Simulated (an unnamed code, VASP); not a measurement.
# Two plane-wave programs on Cr

The input INCAR:

```
SYSTEM = Cr
PREC = Accurate
ENCUT = 520
EDIFF = 1E-6
ISMEAR = -1
SIGMA = 0.08
LREAL = .FALSE.
LASPH = .TRUE.
NELM = 100
ALGO = Normal
ISIF = 2
LWAVE = .FALSE.
LCHARG = .FALSE.
GGA = PE
NBANDS = 12
```

File KPOINTS:

```
regular mesh
0
G
  21 21 21
  0 0 0
```

POSCAR

```
Cr
1.0
   -1.4242443870      1.4242443870      1.4242443870
    1.4242443870     -1.4242443870      1.4242443870
    1.4242443870      1.4242443870     -1.4242443870
Cr
1
Direct
    0.0000000000      0.0000000000      0.0000000000
```

Input for the unnamed code:

```yaml
crystal:
  lattice:
    - [-1.424244387, 1.424244387, 1.424244387]
    - [1.424244387, -1.424244387, 1.424244387]
    - [1.424244387, 1.424244387, -1.424244387]
  atoms:
    - { symbol: Cr, position: [0.0, 0.0, 0.0] }
kpoints:
  mp_grid: { grid: [21, 21, 21] }
  band_path:
    path:
      - [0.0, 0.0, 0.0]
      - [0.5, -0.5, 0.5]
      - [0.0, 0.0, 0.5]
      - [0.0, 0.0, 0.0]
      - [0.25, 0.25, 0.25]
      - [0.5, -0.5, 0.5]
      - [0.25, 0.25, 0.25]
      - [0.0, 0.0, 0.5]
    npoints: 8
scf:
  occupations: { method: fermi_dirac, width: 0.08 }
hamiltonian:
  xc: pbe
  pseudopotentials: { kind: paw }
output:
  forces: true
  stress: true
  eigenvalues: true
  populations: true
  dos: { projected: true, de: 0.2, e_range: [-14, 8] }
```

Change from the starting cell: volume scaled by 1, PAW files.

Alike in both runs: task single point; functional PBE; k mesh 21 × 21 × 21; occupations fermi-dirac, width 0.08 eV; no spin polarisation.

|  | VASP | unnamed code |
| --- | --- | --- |
| version | VASP 6.6.1 | unnamed code |
| potentials or method | VASP PAW PBE potentials, release 64 (Cr_pv) | PAW with the unnamed code's default frozen-core files, scalar-relativistic |
| plane-wave cutoff (eV) | 520 | 420 |
| valence electrons in the cell | 12 | 14 |

```tsv
	VASP	unnamed code	unnamed code less VASP
pressure (GPa)	-0.5	0.0	+0.51
```

The two sets of potentials don't hold the same shells in valence.

Caveats: the run has no spin polarisation. Spin polarisation is off, so any magnetic state and its effect on volume and gap are missing.

Time and hardware:

- unnamed code: 2.8 s of wall time on 1 thread of an Arm Neoverse V2, started by `dft run input.yaml --threads 1 --pin off --max-ram 2048MiB --backend cpu --events-out ev --progress --plain --runs-dir out`.

Each time is that of a single run on a host shared with other jobs, which can slow it. A time includes anything else that the run computed. The unnamed code was a development build.
